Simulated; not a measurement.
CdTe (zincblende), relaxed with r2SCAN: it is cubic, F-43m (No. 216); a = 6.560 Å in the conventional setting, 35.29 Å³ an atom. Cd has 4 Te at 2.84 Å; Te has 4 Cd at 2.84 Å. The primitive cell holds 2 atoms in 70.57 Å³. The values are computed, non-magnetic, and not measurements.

Computed values: Without spin-orbit coupling PBE's valence top is a threefold level at Γ and the gap is 0.662 eV; with it the level splits into four states above two, Δ₀ = 0.853 eV apart. HSE06 (4×4×4) gives a least gap of 1.53 eV, direct. In PBE's bands the lowest conduction level rises by 0.387 eV from Γ to the point 0.0958 1/Å along Γ–X; the direct gap at Γ is 0.66 eV. r2SCAN's ε∞ is 7.53.

What is the density?
The cell holds 1 Cd, 1 Te: M = 1×112.414 + 1×127.600 = 240.01 u in V = 70.57 Å³. ρ = 1.66054 × M/V = 1.66054 × 240.01/70.57 = 5.648 g/cm³, for the static r2SCAN lattice.

If the centre of gravity stays and the conduction band doesn't move, what gap follows with spin-orbit coupling?
The fourfold level rises by Δ₀/3 = 0.284 eV and the twofold one falls by 2Δ₀/3, so E_g ≈ 0.662 − 0.284 = 0.378 eV. The PBE+SOC run gives 0.395 eV, +0.017 eV from the estimate.

At what wavelength does absorption set in by HSE06, excitons left aside?
λ = 1239.84 eV nm/E: 810 nm for the least gap. That lies in the infrared.

Estimate the electron mass at Γ from the rise of PBE's conduction level.
A parabola gives m*/mₑ = (ħ²/2mₑ) k²/ΔE = 3.810 × 0.0958²/0.387 = 0.090. The band flattens away from Γ; with E(1 + E/E_g) = ħ²k²/2m* the mass at the edge is 0.090/(1 + 0.387/0.66) = 0.057 (1/E_g is only a rough value for the bending). It is PBE's mass, and a gap that is too small makes it too light.

What refractive index and reflectivity at normal incidence follow, below the gap and above the phonons?
n = √7.53 = 2.744; R = ((n − 1)/(n + 1))² = (1.744/3.744)² = 21.7 % a face.

Only the levels marked +SOC include spin-orbit coupling.

The meshes of the hybrids are coarse, so their gaps aren't converged to the digits shown.

Cost: 6 timed runs behind this (inputs of 2 atoms) took 3.5 to 96 s of wall time each (median 12 s), on 2 threads of Arm Neoverse V2. For example: PBE band structure, 3.5 s; PBE relaxation, 5.9 s; r2SCAN relaxation, 13 s; HSE06 single point, 32 s. Launch command: `dft run input.yaml --threads 2 --pin off --max-ram 2211MiB --backend cpu --events-out ev --progress --plain --runs-dir out`. This isn't a like-for-like benchmark. The hosts were shared with other jobs. The program was a development build.
